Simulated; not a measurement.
These are results of DFT PBE, scalar-relativistic, plane waves, PAW, and for the lanthanide a 4f-in-core norm-conserving potential, not measurements. All cells share a 690 eV cutoff and Γ-centred k meshes spaced at most about 0.3 Å⁻¹ (about 0.25 or finer for metals, 2π included). No spin polarisation.

These are static total energies at zero pressure.

**Question.** Which of these relaxed structures of Li3Tm is the lowest in energy?
A.

```
Li Tm
1.0
     3.44888    0.00000    0.00000
     0.00000    3.44888    0.00000
     0.00000    0.00000    7.48216
Li Tm
3 1
Direct
  0.50000 0.50000 0.00000
  0.00000 0.00000 0.21170
  0.00000 0.00000 0.78830
  0.50000 0.50000 0.50000
```

B.

```
Li Tm
1.0
     0.00000    3.56273    3.56273
     3.56273    0.00000    3.56273
     3.56273    3.56273    0.00000
Li Tm
3 1
Direct
  0.25000 0.25000 0.25000
  0.50000 0.50000 0.50000
  0.75000 0.75000 0.75000
  0.00000 0.00000 0.00000
```

**Answer.** A. The other, B, lies 120 meV/atom higher. Forms: A P4/mmm; B BiF3 (D0_3) type, Fm-3m. Counting all near atoms (those within 1.25 times the shortest distance at each site; a plus sign parts nearer from farther groups; a slash parts the counts of unlike sites): A has Li 8+4/13, Tm 14; B has Li 8+6, Tm 8+6. Both come from invented guesses. Even the lowest of the cells shown lies +0.12 eV/atom against the elements.

Cells relaxed within their symmetry can be saddle points. Some types were kept out of the candidates beforehand, so the set may lack a known form.

The lanthanide is trivalent by construction, without f bands, f moments or other valences. The reference runs of the other elements, and any phases without the lanthanide, used 420 eV, which shifts energies against them by under 10 meV/atom. The lanthanide's reference is the lowest of its hcp, dhcp and fcc cells.
